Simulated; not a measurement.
An input:

```yaml
crystal:
  lattice:
    - [0.0, 1.5728569005, 1.5728569005]
    - [1.5728569005, 0.0, 1.5728569005]
    - [1.5728569005, 1.5728569005, 0.0]
  atoms:
    - { symbol: C, position: [0.0, 0.0, 0.0] }
hamiltonian:
  xc: rpbe
  pseudopotentials:
    kind: paw
    paw:
      C: "pseudopotentials/C.paw"
basis:
  ecutwfc: 420
  fft_grid_basis: typed
kpoints:
  mp_grid: { grid: [19, 19, 19], shift: [0, 0, 0] }
magnetization:
  spin_polarized: false
scf:
  occupations: { method: fermi_dirac, width: 0.1 }
  lower_state_search: "off"
output:
  stress: true
```

Terminal output

```
Engine: dft, aarch64-unknown-linux-gnu
Pseudopotentials: kind: paw
Pseudopotential: C, paw, valence charge 4, recommended cutoff 420 eV (normal) 
Functional definition: RPBE
  parameter kappa = 0.804
  parameter beta = 0.06672455060314922
  exchange = rpbe_x(kappa = kappa, mu = beta*pi^2/3)
  correlation = pbe_c(beta = beta)
Crystal: 1 atoms, lattice volume = 7.782 Å³
Basis set: ecut = 420 eV, 169 PW (Γ)
Bands: 6, of which v1, the nominal top of the filled ones, is band 2 counted from 1 (1 counted from 0)
Symmetry: 48 space group operations
Space group: Fm-3m (ITA 225), of the structure as read, at distance tolerance 2.0e-5 Å
k-points: 220 of 6859
Non-local potential: C, projectors of the file, l = 0: 2, l = 1: 2, l = 2: 1
PAW form: soft (Blöchl's): semilocal exchange-correlation on the pseudo side does not see the compensation charge
PAW frozen core: C, regenerated for the run's functional, and the local potential with it (the file was generated under x = pbe(κ = 0.804, μ = 0.2195149727645171), c = pbe(β = 0.06672455060314922))
PAW one-centre angular grid: C, 110 points (default); XC on 64 Gauss nodes
Initial density: superposition of atomic densities (neutral atoms: chi_scale 0, normalization atom), corrected by the library's trained network
Initial wavefunctions: pseudopotential atomic-orbital guess
Functional: x = rpbe, c = pbe(β = 0.06672455060314922)
SCF iter   1: F=—  HF=-247.696830 eV  |F-HF|=—  |Δ(HF+E_count)|=         —  Δρ=3.70e-3  dr2=2.55e-4  ethr=1.77e-3  ⟨swp⟩=4.9  Hψ=10097  notcnv=0
SCF iter   2: F=—  HF=-247.696770 eV  |F-HF|=—  |Δ(HF+E_count)|=   5.98e-5  Δρ=2.11e-3  dr2=1.14e-4  ethr=6.39e-6  ⟨swp⟩=1.2  Hψ=3120  notcnv=0
SCF iter   3: F=—  HF=-247.696838 eV  |F-HF|=—  |Δ(HF+E_count)|=   6.78e-5  Δρ=9.46e-4  dr2=4.56e-5  ethr=2.86e-6  ⟨swp⟩=2.0  Hψ=1714  notcnv=0
SCF iter   4: F=—  HF=-247.696822 eV  |F-HF|=—  |Δ(HF+E_count)|=   1.57e-5  Δρ=3.39e-4  dr2=5.99e-6  ethr=1.14e-6  ⟨swp⟩=1.0  Hψ=1293  notcnv=0
iter 5 did not close the SCF: its close was put off for the readings that it lacked (scf_convergence_deferred on its scf_iter line)
SCF iter   5: F=-247.696820 eV  HF=-247.696820 eV  |F-HF|=2.20e-9  |Δ(HF+E_count)|=   2.08e-6  Δρ=1.20e-5  dr2=7.28e-9  ethr=1.50e-7  ⟨swp⟩=2.0  Hψ=1709  notcnv=0
SCF iter   6: F=-247.696820 eV  HF=-247.696820 eV  |F-HF|=1.33e-10  |Δ(HF+E_count)|=   1.39e-9  Δρ=2.44e-6  dr2=3.09e-10  ethr=1.82e-10  ⟨swp⟩=1.0  Hψ=3718  notcnv=0
SCF 1 converged in 6 iterations: F = -247.696820 eV  dr2 = 3.09e-10
SCF converged after 6 iterations
Free energy (F): -247.696820 eV
Harris-Foulkes:  -247.696820 eV  (|F-HF|=1.33e-10)
Internal energy: -247.685954 eV  (E = F + TS)
E sigma→0 (E₀):  -247.691387 eV
Entropy (-TS):   -0.010866 eV (-10.866 meV/atom)
Fermi energy:    9.498215 eV
--- Per-component energies (eV) ---
  E_band       = 10.417203
  E_kinetic    = 75.672773
  E_local      = -45.849391  (includes V_loc(G=0)·N_el)
  E_nonlocal   = 28.272489
  E_hartree    = 6.124702
  E_xc         = -45.718703
  E_vxc        = -56.405354  (∫ρ·V_xc dr)
  E_paw        = -98.273723  (= ΣΔE_a)
  E_vpaw       = -3.522793  (= ΣTr[D̂ρ^β])
  E_aug_tail   = 0.000000  (compensation charges beyond the density's cutoff)
  E_ewald      = -167.899288
  E_core_change = -0.014814  (= ΣΔE_core)
  E_smearing   = -0.010866  (= −TS)
  E_closure    = 0.000000  (closes the sum)
  Σ components = -247.696820   (vs F -247.696820, Δ=0.00e0)
--- Stress (GPa, compression-positive) ---
       -5.379466      -0.000000       0.000000
        0.000000      -5.379466      -0.000000
        0.000000       0.000000      -5.379466
  P = ⅓ Tr σ = -5.3795 GPa (-53.795 kbar)
```

Cost: the RPBE equation of state behind this needed 0.49 s on 2 threads of Arm Neoverse V2. The host was shared, so the time is rough. The program was a development build.
